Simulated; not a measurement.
Structure: In3BAs4, ordered on the zincblende lattice (P-4m2) with 8 atoms a cell, at its r2SCAN minimum. The symmetry is P-4m2 (No. 115, tetragonal); conventional cell a = 4.037 Å, c = 11.983 Å, 24.42 Å³ an atom. B is surrounded by 4 As at 2.29 Å; As is surrounded by 2 B at 2.29 Å and 2 In at 2.61 Å; In is surrounded by 4 As at 2.59–2.61 Å; As is surrounded by 4 In at 2.59–2.60 Å; In is surrounded by 4 As at 2.60 Å.

```
B As In
1.0
     4.03725    0.00000    0.00000
     0.00000    4.03725    0.00000
     0.00000    0.00000   11.98332
B As In
1 4 3
Direct
  0.00000 0.00000 0.00000
  0.00000 0.50000 0.08986
  0.50000 0.00000 0.36384
  0.00000 0.50000 0.63616
  0.50000 0.00000 0.91014
  0.50000 0.50000 0.22799
  0.00000 0.00000 0.50000
  0.50000 0.50000 0.77201
```

The questions ask for values computed with an electronic-structure code on this geometry. Note: simulated data, non-magnetic, for a generated structure that need not be the stable one.

Question: Is there a gap with PBE, and of what kind?

Answer: With PBE the bands overlap by 0.10 eV (counted from 1, band 51 peaks at Γ and band 52 bottoms out at X): no gap.

Question: Estimate the gap with PBE+SOC on 6×6×2.

Answer: With PBE+SOC the bands overlap by 0.03 eV (counted from 1, band 102 peaks at Γ and band 103 bottoms out at X): no gap.

Question: Estimate the gap with r2SCAN on 6×6×2.

Answer: With r2SCAN the gap closes, the bands meeting at Γ.

Question: What does HSE06 give for the gap (4×4×2 mesh)?

Answer: With HSE06 the gap is 0.23 eV and direct, at Γ.

Question: Roughly how does the cost of the PBE+SOC run (6×6×2) compare with r2SCAN's (6×6×2)?

Answer: About 5 times as much (80 core-seconds against 17 core-seconds, on 4 threads of AMD EPYC 9R45 (Zen 5) (shared host)).

Only the levels marked +SOC include spin-orbit coupling.

Where bands overlap the cell is a metal at that level, and these k meshes limit energies, forces and stress. Overlaps of a few tenths of an eV in semilocal functionals can be an artefact that a hybrid or GW lifts.

The meshes of the hybrids are coarse, so their gaps aren't converged to the digits shown.
